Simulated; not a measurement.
Theory: DFT PBE, scalar-relativistic, plane waves, PAW. All cells share a 420 eV cutoff and Γ-centred k meshes spaced about 0.3 Å⁻¹ or finer (0.25 for metals, 2π included). No spin polarisation.

Temperature and zero-point effects are left out.

Two forms of HgI were relaxed alike.

A.

```xyz
4
Lattice="2.2382 1.2922 10.0560 -2.2382 1.2922 10.0560 0.0000 -2.5845 10.0560" Properties=species:S:1:pos:R:3 pbc="T T T"
Hg    0.0000    0.0000   28.8295
Hg    0.0000    0.0000    1.3384
I     0.0000    0.0000    7.1139
I     0.0000    0.0000   23.0540
```

B.

```xyz
2
Lattice="-2.7311 2.8754 2.8944 2.7311 -2.8754 2.8944 2.7311 2.8754 -2.8944" Properties=species:S:1:pos:R:3 pbc="T T T"
Hg    0.0000    2.8754    0.0000
I     0.0000    0.0000    0.0000
```

**Question.** Which form is favoured at zero pressure, and by what margin per atom?

**Answer.** A is lower, by 72 meV/atom. A has space group R-3m (No. 166), 43.6 Å³/atom and a gap of 0.92 eV on its mesh; B has space group Immm (No. 71), 45.5 Å³/atom and no gap. Counting I atoms around Hg (those within 1.25 times the shortest such distance or 1.15 times the sum of covalent radii), A has Hg 3 and B has Hg 2. In A, Hg has 1 Hg at 2.68 Å and 3 I at 3.04 Å; around I lie 3 Hg at 3.04 Å. In B, Hg has 2 I at 2.88 Å; around I lie 2 Hg at 2.88 Å. Both come from trial cells of a structure search, whose lowest cell (Pnnm, 41.0 Å³/atom) lies 12 meV/atom below the lower of the two. The part of the Crystallography Open Database at hand lists HgI in space group No. 139, which no cell shown has.

No dispersion correction is applied, so the spacing and binding between layers, chains or molecules are poorly described (R-3m, Immm), and this can change margins and order among such cells. Spin–orbit coupling, which can matter for Hg and I, is left out. Kohn–Sham gaps at this level usually fall short of measured ones. The missing spin–orbit coupling can work the other way here. In Immm an odd number of electrons in the primitive cell allows no gap without spin; a larger cell or a magnetic state could open one. With atoms moved at random, A came back. B had no clear such test and can be a saddle point. Some structure types and database cells were kept out of the candidates from the start, so a known form may be missing.

Time and hardware: 3 of the runs behind this (PBE cell relaxation; inputs of 4 to 8 atoms) took 53 s to 12 min of wall time each, on 1 to 4 threads of Arm Neoverse V1. Launch command of the longest: `dft run input.yaml --threads 1 --pin off --max-ram 2560MiB --backend cpu --events-out ev --progress --plain --runs-dir out`. The hosts were shared with other jobs. The program was a development build.
